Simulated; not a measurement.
WP in the NiAs-type structure

Computed with an electronic-structure code (plane waves, PAW, 420 eV cutoff): PBEsol, scalar-relativistic, no spin polarisation, 10×10×6 k-mesh, Gaussian smearing of 0.05 eV; PAW files: the program's generated set soft_2.

```cif
data_structure
_symmetry_space_group_name_H-M 'P6_3/mmc'
_symmetry_Int_Tables_number 194
_cell_length_a 3.1982
_cell_length_b 3.1982
_cell_length_c 6.4296
_cell_angle_alpha 90.000
_cell_angle_beta 90.000
_cell_angle_gamma 120.000
_cell_volume 56.95
loop_
_atom_site_label
_atom_site_type_symbol
_atom_site_symmetry_multiplicity
_atom_site_Wyckoff_symbol
_atom_site_fract_x
_atom_site_fract_y
_atom_site_fract_z
_atom_site_occupancy
W1 W 2 a 0.00000 0.00000 0.00000 1
P1 P 2 c 0.33333 0.66667 0.25000 1
```

This is a trial structure; measured cells of the compound in the Crystallography Open Database are in space group Pnma.

The cell above was scaled in volume, and shape and atoms were relaxed at each volume within its symmetry. Energies are counted from the cell above.

| V (Å³/atom) | ΔE (meV/atom) | P (GPa) |
| --- | --- | --- |
| 13.67 | 19.3 | 11.3 |
| 13.95 | 4.7 | 5.3 |
| 14.24 | 0.0 | 0.0 |
| 14.52 | 4.3 | -4.8 |
| 14.81 | 16.8 | -9.1 |

(1) What do the points give for the equilibrium volume, the bulk modulus and its pressure derivative (third-order Birch–Murnaghan)?

Answer:

(1) V0 = 14.24 Å³/atom, B0 = 253 GPa, B0′ = 4.3.

B0·V0 = 253.1 GPa × 14.24 Å³ = 22.49 eV/atom sets the scale: near the minimum ΔE ≈ ½ B0 V0 x², with x = V/V0 − 1, and a pressure of 2.5 GPa squeezes the volume by about 1 %. At the ends of the curve: x = −4.0 % predicts 18.0 meV/atom and the run gives 19.3; x = +4.0 % predicts 18.0 meV/atom and the run gives 16.8. The curve is steeper than the parabola on the compressed side and flatter on the expanded side: the bulk modulus rises with pressure.

Scalar-relativistic only: spin–orbit splittings of the heavy atoms' levels are missing. The run is a metal.

Wall-clock times with 4 atoms in the input, where recorded: PBEsol fixed-volume relaxation (4 runs), 8 to 9.1 s each; PBEsol single point, 9.7 s. They ran on 4 threads (processor not recorded). Launch command: `dft run input.yaml --threads 4 --pin off --max-ram 4096MiB --backend cpu --events-out ev --progress --plain --runs-dir out`. This isn't a like-for-like benchmark. The program was a development build.
